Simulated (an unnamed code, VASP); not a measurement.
# SiSe: VASP beside the unnamed code

POSCAR

```
SiSe
1.0
    0.0000000000      2.8400277228      2.8400277228
    2.8400277228      0.0000000000      2.8400277228
    2.8400277228      2.8400277228      0.0000000000
Si Se
1 1
Direct
    0.0000000000      0.0000000000      0.0000000000
    0.7500000000      0.7500000000      0.7500000000
```

INCAR.step1

```
SYSTEM = SiSe
PREC = Accurate
ENCUT = 600
ISMEAR = 0
SIGMA = 0.1
LREAL = .FALSE.
LASPH = .TRUE.
NELM = 60
GGA = PE
ALGO = Normal
EDIFF = 1E-4
LWAVE = .TRUE.
LCHARG = .FALSE.
```

The input INCAR.step2:

```
SYSTEM = SiSe
PREC = Accurate
ENCUT = 600
EDIFF = 1E-7
ISMEAR = 0
SIGMA = 0.1
LREAL = .FALSE.
LASPH = .TRUE.
NELM = 60
ALGO = Normal
ISIF = 3
LWAVE = .FALSE.
LCHARG = .FALSE.
METAGGA = R2SCAN
LMIXTAU = .TRUE.
IBRION = 2
NSW = 90
EDIFFG = -0.04
ISTART = 1
```

Contents of KPOINTS:

```
regular mesh
0
G
  6 6 6
  0 0 0
```

Input for the unnamed code:

```yaml
crystal:
  lattice:
    - [0.0, 2.8400277228, 2.8400277228]
    - [2.8400277228, 0.0, 2.8400277228]
    - [2.8400277228, 2.8400277228, 0.0]
  atoms:
    - { symbol: Si, position: [0.0, 0.0, 0.0] }
    - { symbol: Se, position: [0.75, 0.75, 0.75] }
basis:
  ecutwfc: 500
kpoints:
  mp_grid: { grid: [6, 6, 6] }
hamiltonian:
  xc: r2scan
scf:
  occupations: { method: gaussian, width: 0.1 }
  lower_state_search: "off"
output:
  forces: true
  stress: true
  eigenvalues: true
relax:
  adjacent_minimum: "off"
  f_tol: 0.04
  max_steps: 70
  cell: { stress_tol: 0.4 }
```

Alike in both runs: task relaxation of cell and atoms; functional r2SCAN; k mesh 6 × 6 × 6; occupations gaussian, width 0.1 eV; no spin polarisation.

|  | VASP | unnamed code |
| --- | --- | --- |
| version | VASP 6.6.1 | unnamed code |
| potentials or method | VASP PAW PBE potentials, release 64 (Si, Se) | scalar-relativistic, plane waves, PAW |
| plane-wave cutoff (eV) | 600 | 500 |
| valence electrons in the cell | 10 | 20 |

```tsv
	VASP	unnamed code	unnamed code less VASP
gap on the k mesh at the Fermi level, each at its own relaxed structure (eV)	none	none	-
relaxed volume (Å³/atom)	28.71	28.70	-0.004
relaxed cell length with the largest relative difference (Å)	4.330	4.330	-0.0002
energy change over the relaxation (meV/atom)	-186	-186	-0.4
```

A gap of «none» marks a metal or a gap that the smearing closes. The two sets of potentials don't hold the same shells in valence.

Caveats: the volume moved by over 15 % (VASP); the PAW data sets were made with another functional, which shifts forces and pressure a little (VASP).

Run times:

|  | VASP | unnamed code |
| --- | --- | --- |
| wall time | not given | 20 s |
| run on | 1 core | 1 thread |
| processor | Intel Xeon Platinum 8488C (Sapphire Rapids) | Arm Neoverse V2 |
| launch command | `mpirun -np 1 vasp_std > vasp.out` | `dft run input.yaml --threads 1 --pin off --max-ram 2560MiB --backend cpu --events-out ev --progress --plain --runs-dir out` |

Each time is that of a single run on a host shared with other jobs, which can slow it. The unnamed code's time covers its whole relaxation, of 5 steps. The unnamed code was a development build. These times show the scale of the cost.
